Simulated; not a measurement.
Computed with an electronic-structure code, DFT PBE, scalar-relativistic, plane waves, PAW. All cells share a 420 eV cutoff and Γ-centred k meshes spaced at most about 0.3 Å⁻¹ (about 0.25 or finer for metals, 2π included). No spin polarisation.

Temperature and zero-point effects are left out.

Two relaxed structures of Ta3Si3N:

A. Space group R3m (No. 160), trigonal, a = 7.787 Å, c = 5.681 Å. Ta is surrounded by 1 N at 2.21 Å, 6 Si at 2.61–2.91 Å and 6 Ta at 2.98–3.08 Å; around Si lie 1 N at 2.08 Å, 6 Ta at 2.61–2.91 Å and 2 Si at 2.66 Å; N is surrounded by 3 Si at 2.08 Å and 3 Ta at 2.21 Å.

B. Space group P4/mmm (No. 123), tetragonal, a = 3.222 Å, c = 9.478 Å. Ta on a site of symmetry 4mm is surrounded by 1 N at 2.14 Å, 5 Si at 2.60–2.63 Å and 8 Ta at 3.12–3.22 Å; around Ta on a site of symmetry 4/mmm lie 4 N at 2.28 Å and 12 Ta at 3.12–3.22 Å; Si on a site of symmetry 4mm has 5 Si at 2.60–2.62 Å and 4 Ta at 2.63 Å; around Si on a site of symmetry 4/mmm lie 2 Ta at 2.60 Å, 8 Si at 2.62 Å and 4 Si at 3.22 Å; N has 2 Ta at 2.14 Å and 4 Ta at 2.28 Å.

Question: Which would you expect to be lower, and how large is the difference?

Answer: A is lower, by 51 meV/atom. A has space group R3m (No. 160), 14.2 Å³/atom and no gap on its mesh; B has space group P4/mmm (No. 123), 14.1 Å³/atom and no gap. Counting Si or Ta atoms around N (for each partner element, those within 1.25 times its shortest distance or 1.15 times the sum of covalent radii, where it is the nearest in units of that sum or under 1.3; a plus sign parts groups by distance over the sum of covalent radii), A has N 3+3 and B has N 6. Both come from invented guesses.

Spin–orbit coupling, which can matter for Ta, is left out. Cells relaxed within their symmetry can be saddle points.
